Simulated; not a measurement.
Elements on the sites of an ideal diamond lattice, at a guessed lattice constant:

```xyz
24
Lattice="-5.5481 -5.5481 0.0000 0.0000 5.5481 5.5481 -5.5481 5.5481 -5.5481" Properties=species:S:1:pos:R:3 pbc="T T T"
Si   -5.5481   -0.0001    0.0000
Si   -2.7741    2.7740    0.0000
Si   -2.7741    0.0000    2.7741
Si    0.0000    2.7741    2.7741
Si   -2.7741    5.5480    2.7741
Si   -6.9351    4.1611   -4.1611
Si   -6.9351    1.3870   -1.3870
Si   -4.1611    1.3870    1.3870
Si   -1.3870    4.1611    1.3870
Si   -6.9351    6.9352   -1.3870
Si   -4.1611   -1.3870   -1.3870
Si   -1.3870    1.3870   -1.3870
Ge   -2.7741   -2.7741    0.0000
Ge    0.0000    0.0000    0.0000
Ge   -8.3222    0.0001   -2.7741
Ge   -5.5481    2.7741   -2.7741
Ge   -8.3222    2.7741    0.0000
Ge   -5.5481    5.5482    0.0000
Ge   -5.5481    2.7740    2.7741
Ge   -9.7092    1.3871   -4.1611
Ge   -4.1611    4.1610   -1.3870
Ge   -9.7092    4.1611   -1.3870
Ge   -6.9351    4.1610    1.3870
Ge   -4.1611    6.9351    1.3870
```

Cell and atoms were relaxed without symmetry on coarser meshes and computed once more. Method: DFT PBE, scalar-relativistic, plane waves, PAW.

Settings: cutoff 420 eV, Γ-centred mesh 5×5×4 on the computed 24-atom cell, Gaussian smearing of 0.02 eV; no spin polarisation.

The relaxation ran on 2×2×2 (shifted) and then 3×3×2 k points with a smearing of 0.1 eV, from sites shaken by 0.02 Å.

**Question.** What does the relaxation give?

**Answer.** A volume of 21.98 Å³/atom and a gap on the mesh of 0.49 eV. It lies 0.02 eV/atom above the elements' standard states (static lattices, no corrections for gases). The atoms leave their sites by 0.05 Å (root mean square) and 0.08 Å at most, and the cell stretches by up to 0.2 % at fixed volume.

```xyz
24
Lattice="-5.6081 -5.6066 0.0016 -0.0013 5.6063 5.6086 -5.5913 5.5913 -5.5925" Properties=species:S:1:pos:R:3 pbc="T T T"
Si   -5.5844   -0.0106    0.0232
Si   -2.7748    2.7730    0.0357
Si   -2.7932    0.0254    2.7693
Si   -0.0604    2.8295    2.7756
Si   -2.7841    5.5860    2.8216
Si   -7.0130    4.2124   -4.1665
Si   -6.9548    1.3645   -1.3530
Si   -4.1735    1.3743    1.3861
Si   -7.0159   -1.3948    1.3963
Si   -7.0203    7.0267   -1.4565
Si   -4.1988   -1.3556   -1.3978
Si   -1.4391    1.3976   -1.3999
Ge   -2.7887    2.8482    5.5861
Ge   -0.0389   -0.0005    0.0019
Ge   -8.3745    0.0138   -2.7527
Ge   -5.6263    2.7878   -2.7785
Ge   -8.3837    2.7708   -0.0208
Ge   -5.6256    5.6353   -0.0366
Ge   -5.5658    2.7727    2.8333
Ge   -9.8242    1.4303   -4.1777
Ge   -4.1732    4.1699   -1.3599
Ge   -9.8141    4.1986   -1.4511
Ge   -6.9962    4.2034    1.4031
Ge   -4.1868    6.9822    1.4219
```

The gap is read on a mesh, which can miss the band edges, so it can be too wide.

Cost: 2 runs of about 5.6 core-minutes in all (earlier runs that led there not counted), on Intel Xeon 6975P-C (Granite Rapids) (shared hosts).